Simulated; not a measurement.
**Relaxing TeP3**

Theory: DFT PBE, scalar-relativistic, plane waves, PAW.

The start is a random cell of TeP3 with space group Cmm2 (No. 35), drawn with lower limits on the distances.

The final relaxation ran on this input, with the default PAW datasets:

```yaml
crystal:
  lattice:
    - [2.9278904482, -3.4059668511, 0.0]
    - [2.9278904482, 3.4059668511, 0.0]
    - [0.0, 0.0, 5.0347249359]
  atoms:
    - { symbol: Te, position: [0.5, 0.5, 0.6458265585] }
    - { symbol: P, position: [0.7616020194, 0.2383979806, 0.2907255809] }
    - { symbol: P, position: [0.2383979806, 0.7616020194, 0.2907255809] }
    - { symbol: P, position: [0.0, 0.0, 0.5841505237] }
basis:
  ecutwfc: 420
kpoints:
  mp_grid: { grid: [10, 10, 10] }
hamiltonian:
  xc: pbe
scf:
  occupations: { method: gaussian, width: 0.1 }
output:
  forces: true
  stress: true
  eigenvalues: true
relax:
  adjacent_minimum: "off"
  f_tol: 0.01
  max_steps: 80
  cell: { stress_tol: 0.05 }
```

Launched as:

```bash
dft run input.yaml --threads 1 --pin off --max-ram 2560MiB --backend cpu --events-out ev --progress --plain --runs-dir out
```

The run took 3.1 min on 1 thread of Intel(R) Xeon(R) 6975P-C (Granite Rapids), with other jobs on the host, peak memory 0.65 GiB.

The program printed at the end:

```
SCF converged after 5 iterations
Free energy (F): -9245.848012 eV
Harris-Foulkes:  -9245.848012 eV  (|F-HF|=9.09e-12)
Internal energy: -9245.842829 eV  (E = F + TS)
E sigma→0 (E₀):  -9245.845420 eV
Entropy (-TS):   -0.005183 eV (-1.296 meV/atom)
Fermi energy:    7.481413 eV
--- Per-component energies (eV) ---
  E_band       = -278.249197
  E_kinetic    = 385.868101
  E_local      = -1813.464193  (includes V_loc(G=0)·N_el)
  E_nonlocal   = -208.552277
  E_hartree    = 1021.423513
  E_xc         = -305.862118
  E_vxc        = -282.637424  (∫ρ·V_xc dr)
  E_paw        = -6370.157114  (= ΣΔE_a)
  E_vpaw       = -402.310331  (= ΣTr[D̂ρ^β])
  E_aug_tail   = -0.000179  (compensation charges beyond the density's cutoff)
  E_ewald      = -1955.098561
  E_smearing   = -0.005183  (= −TS)
  E_closure    = 0.000000  (closes the sum)
  Σ components = -9245.848012   (vs F -9245.848012, Δ=0.00e0)
--- Forces (eV/Å), atoms counted from 1 ---
  atom   1  Te     0.00000000     0.00000000     0.00014974
  atom   2  P      0.00000000    -0.00289997     0.00084388
  atom   3  P      0.00000000     0.00289997     0.00084388
  atom   4  P      0.00000000     0.00000000    -0.00183734
  max |Σ_I F_I| component: 1.71e-7 eV/Å
--- Stress (GPa, compression-positive) ---
       -0.012670       0.000000       0.000000
        0.000000       0.007546       0.000000
        0.000000       0.000000      -0.018141
  P = ⅓ Tr σ = -0.0078 GPa (-0.078 kbar)
--- Relaxed structure (9 steps of the walk, 7 accepted, 1 SCFs on fresh bases) ---
  F+E_penalty+E_count = -9245.84801194 eV   max|allowed force component| = 2.900e-3 eV/Å   (the final SCF, on the basis selected at the relaxed cell)
  cell:  # Å, volume = 96.1807 Å³
    - [2.839596, -3.413446, 0.0]
    - [2.839596, 3.413446, 0.0]
    - [0.0, 0.0, 4.961448]
  atoms:
    - { symbol: Te, position: [0.500000, 0.500000, 0.655291] }
    - { symbol: P, position: [0.761871, 0.238129, 0.283904] }
    - { symbol: P, position: [0.238129, 0.761871, 0.283904] }
    - { symbol: P, position: [0.000000, 0.000000, 0.588329] }
```

Absolute energies hang on the potentials; compare differences alone.

The result has space group Cmm2 (No. 35). Te has 2 P at 2.57 Å and 2 P at 2.86 Å; P on Wyckoff site e (2 atoms of the primitive cell) is coordinated by 1 P at 2.22 Å; P on Wyckoff site a (1 atom of the primitive cell) is coordinated by 2 P at 2.22 Å.

Against the elements it lies at 0.28 eV/atom. Formation energies are uncorrected and refer to the elements' standard structures at the same level.

For metals, differences of a few meV/atom aren't resolved. Weakly bound directions are ill-defined at this level, which has no dispersion term. Spin–orbit coupling is left out.

A structure relaxed within its symmetry needn't be a true minimum.